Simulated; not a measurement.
Theory: DFT PBE, scalar-relativistic, plane waves, PAW. Settings: cutoff 420 eV, Γ-centred meshes spaced at most about 0.3 Å⁻¹, and about 0.25 Å⁻¹ or finer for metals (2π included), Gaussian smearing. No spin polarisation.

All energies are static (0 K, no zero-point motion).

Problem. Order these relaxed structures of C2N by energy, lowest first, with the energy over the lowest of them.
1.

```cif
data_structure
_symmetry_space_group_name_H-M 'P-3m1'
_symmetry_Int_Tables_number 164
_cell_length_a 2.3299
_cell_length_b 2.3299
_cell_length_c 17.2180
_cell_angle_alpha 90.000
_cell_angle_beta 90.000
_cell_angle_gamma 120.000
_cell_volume 80.94
loop_
_atom_site_label
_atom_site_type_symbol
_atom_site_symmetry_multiplicity
_atom_site_Wyckoff_symbol
_atom_site_fract_x
_atom_site_fract_y
_atom_site_fract_z
_atom_site_occupancy
C1 C 2 d 0.33333 0.66667 0.11871 1
C2 C 2 d 0.66667 0.33333 0.79056 1
N1 N 2 d 0.33333 0.66667 0.76036 1
```

2.

```cif
data_structure
_symmetry_space_group_name_H-M 'P-1'
_symmetry_Int_Tables_number 2
_cell_length_a 2.6343
_cell_length_b 3.6547
_cell_length_c 4.4099
_cell_angle_alpha 79.293
_cell_angle_beta 73.812
_cell_angle_gamma 68.897
_cell_volume 37.87
loop_
_atom_site_label
_atom_site_type_symbol
_atom_site_symmetry_multiplicity
_atom_site_Wyckoff_symbol
_atom_site_fract_x
_atom_site_fract_y
_atom_site_fract_z
_atom_site_occupancy
C1 C 2 i 0.99442 0.22266 0.80677 1
C2 C 2 i 0.44111 0.44948 0.67873 1
N1 N 2 i 0.14291 0.79721 0.84634 1
```

Solution. 2 (0 meV/atom), 1 (951 meV/atom). Forms: cell 2 P-1; cell 1 P-3m1. Counting N atoms around C (those within 1.25 times the shortest such distance or 1.15 times the sum of covalent radii, 1.27 where that leaves under three; the shortest distance is added where it exceeds 1.18 times the sum of covalent radii; a slash parts the counts of unlike sites): cell 2 has C 1/2; cell 1 has C 3/3 from 2.5 Å. Cell 2 holds C–C chains (shortest 1.52 Å); cell 1 holds C–C pairs (shortest 1.56 Å). Both come from invented guesses. Even the lowest of the cells shown lies +0.67 eV/atom against the elements.

Weakly bound directions are ill-defined at this level, which has no dispersion term (P-3m1), and this can change margins and order among such cells. Cells relaxed within their symmetry can be saddle points. Some types were kept out of the candidates beforehand, so the set may lack a known form.
